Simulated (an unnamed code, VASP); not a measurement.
# CsBr: VASP beside the unnamed code

File POSCAR:

```
CsBr
1.0
   -0.1375037266      4.0328236162      4.0328236162
    4.0328236162     -0.1375037266      4.0328236162
    4.0328236162      4.0328236162     -0.1375037266
Cs Br
1 1
Direct
   -0.0040244078     -0.0040244078     -0.0040244078
    0.2540244078      0.2540244078      0.2540244078
```

INCAR.step1

```
PREC = Accurate
ENCUT = 520
ISMEAR = 0
SIGMA = 0.01
LREAL = False
LASPH = True
NELM = 100
NBANDS = 15
GGA = PE
ALGO = Normal
EDIFF = 1E-4
LWAVE = True
LCHARG = False
```

File INCAR.step2:

```
PREC = Accurate
ENCUT = 520
EDIFF = 1E-6
ISMEAR = 0
SIGMA = 0.01
LREAL = False
LASPH = True
NELM = 100
ALGO = Normal
ISIF = 2
LWAVE = False
LCHARG = False
METAGGA = R2SCAN
LMIXTAU = True
NBANDS = 15
ISTART = 1
```

Contents of KPOINTS:

```
regular mesh
0
Gamma
  6 6 6
```

Input for the unnamed code:

```yaml
crystal:
  lattice:
    - [-0.1375037266, 4.0328236162, 4.0328236162]
    - [4.0328236162, -0.1375037266, 4.0328236162]
    - [4.0328236162, 4.0328236162, -0.1375037266]
  atoms:
    - { symbol: Cs, position: [-0.0040244078, -0.0040244078, -0.0040244078] }
    - { symbol: Br, position: [0.2540244078, 0.2540244078, 0.2540244078] }
kpoints:
  mp_grid: { grid: [6, 6, 6] }
  band_path:
    path:
      - [0.0, 0.0, 0.0]
      - [-0.5, -0.5, 0.0]
      - [-0.375, -0.375, 0.25]
      - [-0.375, 0.0, 0.375]
      - [0.0, 0.0, 0.5]
      - [-0.5, -0.25, 0.25]
    npoints: 1
hamiltonian:
  xc: r2scan
scf:
  occupations: { method: fixed }
  n_extra_bands: 4
output:
  forces: true
  stress: true
  eigenvalues: true
```

Change from the starting cell: epitaxial_111 strain +1.9%.

Alike in both runs: task single point; functional r2SCAN; k mesh 6 × 6 × 6; no spin polarisation.

|  | VASP | unnamed code |
| --- | --- | --- |
| version | VASP 6.6.1 | unnamed code |
| potentials or method | VASP PAW PBE potentials, release 64 (Cs_sv, Br) | plane waves, PAW |
| plane-wave cutoff (eV) | 520 | 500 |
| occupations | gaussian, width 0.01 eV | fixed |
| valence electrons in the cell | 16 | 16 |

|  | VASP | unnamed code | unnamed code less VASP |
| --- | --- | --- | --- |
| gap on the k mesh at the Fermi level (eV) | 4.54 | 4.54 | +0.005 |
| pressure (GPa) | -0.1 | -0.1 | -0.01 |

Caveats: the PAW data sets were made with another functional, which shifts forces and pressure a little (VASP); spin-orbit coupling is left out, which moves the levels of the heavy elements. A k mesh can miss the band edges.
